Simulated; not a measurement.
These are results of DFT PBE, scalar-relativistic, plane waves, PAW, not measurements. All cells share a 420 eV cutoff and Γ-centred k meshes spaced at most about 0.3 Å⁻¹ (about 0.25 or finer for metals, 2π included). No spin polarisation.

All energies are static (0 K, no zero-point motion).

Two forms of Ta₂Ru₃ were relaxed alike.

A.

```xyz
10
Lattice="2.8447 0.0000 0.0000 -1.4224 2.4636 0.0000 0.0000 0.0000 22.2208" Properties=species:S:1:pos:R:3 pbc="T T T"
Ta    1.4224    0.8212    2.2303
Ta    1.4224    0.8212    6.6928
Ta    1.4224    0.8212   15.5281
Ta    1.4224    0.8212   19.9905
Ru    0.0000    1.6424    0.0000
Ru    0.0000    1.6424    4.4692
Ru    0.0000    1.6424    9.0430
Ru    0.0000    1.6424   13.1778
Ru    0.0000    1.6424   17.7516
Ru    1.4224    0.8212   11.1104
```

B.

```xyz
10
Lattice="2.7978 0.0000 0.0000 -1.3989 2.4229 0.0000 0.0000 0.0000 23.1069" Properties=species:S:1:pos:R:3 pbc="T T T"
Ta    0.0000    0.0000    0.0000
Ta    0.0000    1.6153    2.6294
Ta    0.0000    1.6153   11.5535
Ta    0.0000    1.6153   20.4775
Ru    0.0000    0.0000    5.0045
Ru    0.0000    0.0000    9.1861
Ru    0.0000    0.0000   13.9208
Ru    0.0000    0.0000   18.1024
Ru    0.0000    1.6153    7.0981
Ru    0.0000    1.6153   16.0088
```

**Question.** Which placement of the atoms is lower in energy, and by how much?

**Answer.** A is lower, by 58 meV/atom. The two share one framework of sites and differ in which element sits where. A has Ta and Ru ordered on hcp sites, space group P-6m2 (No. 187), 15.6 Å³/atom and no gap on its mesh; B has Ta and Ru ordered on hcp sites, space group P-6m2 (No. 187), 15.7 Å³/atom and no gap. Counting all near atoms (those within 1.25 times the shortest distance at each site; a plus sign parts nearer from farther groups; a slash parts the counts of unlike sites), A has Ta 12, Ru 12 and B has Ta 12/6+6, Ru 12. Even the lower one lies +0.04 eV/atom against the reference forms of the elements (uncorrected), so neither is stable at this level. Both come from invented guesses.

Spin–orbit coupling, which can matter for Ta, is left out.
